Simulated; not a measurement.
# Two states of Sc3CoC4

```
CELL_PARAMETERS angstrom
3.40754 0.00000 0.00000
1.64636 6.50521 0.00000
0.00000 0.00000 20.13297
ATOMIC_POSITIONS crystal
Sc 0.46081 0.02489 0.42738
Sc 0.54528 0.83830 0.57781
Sc 0.27853 0.47258 0.49373
Co 0.84912 0.18295 0.53408
C 0.83903 0.27992 0.44478
C 0.72933 0.46780 0.57433
C 0.05692 0.79226 0.42219
C 0.02009 0.86967 0.49872
```

The numbers come from plane-wave PAW DFT: r2SCAN, dipole correction along c with an applied field of 0.028 V/Å, 500 eV, 5×3×1 (shifted by 0.5, 0.5, 0 steps) k points, fermi-dirac occupations (width 0.1 eV). Nothing was relaxed.

State A: no moments (no spin polarisation). State B: Co4 down, C6 down (collinear spin).

Q: Which state is lower, and how do they differ?

A: State B is lower by 47.9 meV an atom at zero smearing; in free energy at this smearing B lies -42.9 meV an atom from A.

| state | free energy (meV/atom) | largest moment in a small sphere (μB) | net moment (μB/cell) | gap on mesh (eV) | pressure (GPa) | largest force (eV/Å) |
| --- | --- | --- | --- | --- | --- | --- |
| A | 42.9 | 0.00 | 0.00 | metal | -4.0 | 5.03 |
| B | 0.0 | 1.45 | 1.83 | metal | -3.5 | 4.88 |

Origin: a slab in vacuum, so it need not be a known compound. Caveats: the exchange-correlation potential is rough where the density is thin; the k mesh is coarse if the cell is a metal; atoms or cell far from equilibrium; stress is the mean over slab and vacuum.

Of two timed runs behind this (inputs of 8 atoms), the shorter took 1.9 min of wall time and the longer 2.9 min, on 2 threads (processor not recorded). The program was a development build.
